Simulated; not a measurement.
# Two states of TiO

```xyz
4
Lattice="2.2669 2.2669 0.0000 -2.2669 2.2669 0.0000 0.0000 0.0000 4.5338" Properties=species:S:1:pos:R:3 pbc="T T T"
Ti    0.0000    0.0000    0.0000
Ti    0.0000    2.2669    2.2669
O     0.0000    0.0000    2.2669
O     0.0000    2.2669    0.0000
```

Level: PBE, with U_eff = 2.63 eV on Ti d (all-electron-ortho-atomic projectors); 420 eV; 7×7×5 Γ-centred mesh; fermi-dirac occupations (width 0.1 eV); the program, fixed geometry.

State A: Ti1 down, Ti2 up (collinear spin). State B: Ti1 up, Ti2 up (collinear spin).

**Question.** Which state is lower, and how do they differ?

**Answer.** State A is lower by 92.2 meV an atom at zero smearing; in free energy at this smearing B lies +90.5 meV an atom from A.

```csv
state,free energy (meV/atom),largest moment in a small sphere (μB),net moment (μB/cell),gap on mesh (eV),pressure (GPa),largest force (eV/Å)
A,0.0,1.33,0.00,0.66,-5.5,0.00
B,90.5,1.39,3.94,metal,-2.0,0.00
```

Origin: a known structure type with other elements, at an estimated volume, so it need not be a known compound.

Of two timed runs behind this (inputs of 4 atoms), the shorter took 55 s of wall time and the longer 56 s, on one thread (processor not recorded). The program was a development build.
